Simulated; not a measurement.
**LiHg2: stable or not**

It was reached by relaxing an invented guess, and it needn't be the stable form of this composition.

All numbers below come from an electronic-structure code, DFT PBE, scalar-relativistic, plane waves, PAW. Plane waves to 420 eV, a 12×12×14 mesh through Γ for the 3-atom cell and 0.10 eV Gaussian smearing; no spin polarisation.

```cif
data_structure
_symmetry_space_group_name_H-M 'P-3m1'
_symmetry_Int_Tables_number 164
_cell_length_a 4.8656
_cell_length_b 4.8656
_cell_length_c 3.2555
_cell_angle_alpha 90.000
_cell_angle_beta 90.000
_cell_angle_gamma 120.000
_cell_volume 66.74
loop_
_atom_site_label
_atom_site_type_symbol
_atom_site_symmetry_multiplicity
_atom_site_Wyckoff_symbol
_atom_site_fract_x
_atom_site_fract_y
_atom_site_fract_z
_atom_site_occupancy
Li1 Li 1 a 0.00000 0.00000 0.00000 1
Hg1 Hg 2 d 0.66667 0.33333 0.64100 1
```

The zero of energy is the elements' standard structures at the same level; no fitted shifts are applied. The references include crystalline Hg.

Q: These tests were run: energy against the elements; phonons on a 2×2×2 q mesh. What do they show?

A:

```json
{"test": "energy against the elements", "result": "−0.23 eV/atom"}
{"test": "phonons on a 2×2×2 q mesh", "result": "imaginary modes down to 21i cm⁻¹"}
```

It fails none of these tests outright. Other phases of the system weren't compared here, so this isn't yet thermodynamic stability. Undecided within the accuracy: phonons on a 2×2×2 q mesh.

Spin–orbit coupling, which can matter for Hg, is left out. The run for the phonons used a 12×12×14 k mesh and Fermi–Dirac smearing of 0.15 eV.

Wall times, where recorded: PBE single point (3 atoms), 1.2 s; PBE cell relaxation (3 atoms), 18 s; PBE phonon run, 14 min. They ran on one thread of Intel Xeon 6975P-C (Granite Rapids). Launch command: `dft run input.yaml --threads 1 --pin off --max-ram 3072MiB --backend cpu --events-out ev --progress --plain --runs-dir out`. Each time covers all that its run computed. The hosts were shared with other jobs. The program was a development build.
